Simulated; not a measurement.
These are results of DFT PBE, scalar-relativistic, plane waves, PAW, and for the lanthanide a 4f-in-core norm-conserving potential, in the program, not measurements. Settings: cutoff 690 eV, Γ-centred meshes spaced at most about 0.3 Å⁻¹ (2π included), Gaussian smearing. No spin polarisation in the final relaxations.

These are static total energies at zero pressure. All come from trial cells, and lower structures may exist.

Task: Order these relaxed structures of KSmF4 by energy, lowest first, with the energy over the lowest of them.
1.

```
K Sm F
1.0
     3.45215    0.00000    0.00000
     0.00000    3.45215    0.00000
     0.00000    0.00000    7.43010
K Sm F
1 1 4
Direct
  0.50000 0.50000 0.50000
  0.00000 0.00000 0.00000
  0.00000 0.00000 0.70439
  0.50000 0.50000 0.14607
  0.50000 0.50000 0.85393
  0.00000 0.00000 0.29561
```

2.

```
K Sm F
1.0
     3.92923    0.00000    0.00000
    -1.96462    3.40282    0.00000
     0.00000    0.00000    6.51959
K Sm F
1 1 4
Direct
  0.00000 0.00000 0.50000
  0.00000 0.00000 0.00000
  0.33333 0.66667 0.80696
  0.66667 0.33333 0.80696
  0.66667 0.33333 0.19304
  0.33333 0.66667 0.19304
```

Result: 1 (0 meV/atom), 2 (107 meV/atom). Forms: 1 P4/mmm; 2 P6/mmm. Counting F atoms around K and Sm (those within 1.25 times the shortest such distance or 1.15 times the sum of covalent radii, 1.27 where that leaves under three; a plus sign parts nearer from farther groups): cell 1 has K 2+8, Sm 2+8; cell 2 has K 12, Sm 12.

Cells relaxed within their symmetry can be saddle points. The part of the Crystallography Open Database at hand lists KSmF4 in space group No. 62, which no cell shown has. Some candidate types were left out of the draw beforehand, so a known form may be missing.

The lanthanide is trivalent by construction, without f bands, f moments or other valences.

Of two of the runs behind this (PBE cell relaxation; inputs of 6 atoms), the shorter took 27 s of wall time and the longer 66 s, on one thread of Arm Neoverse V1. Launch command: `dft run input.yaml --threads 1 --pin off --max-ram 2560MiB --backend cpu --events-out ev --progress --plain --runs-dir out`. The hosts were shared, so the times are rough. The program was a development build.
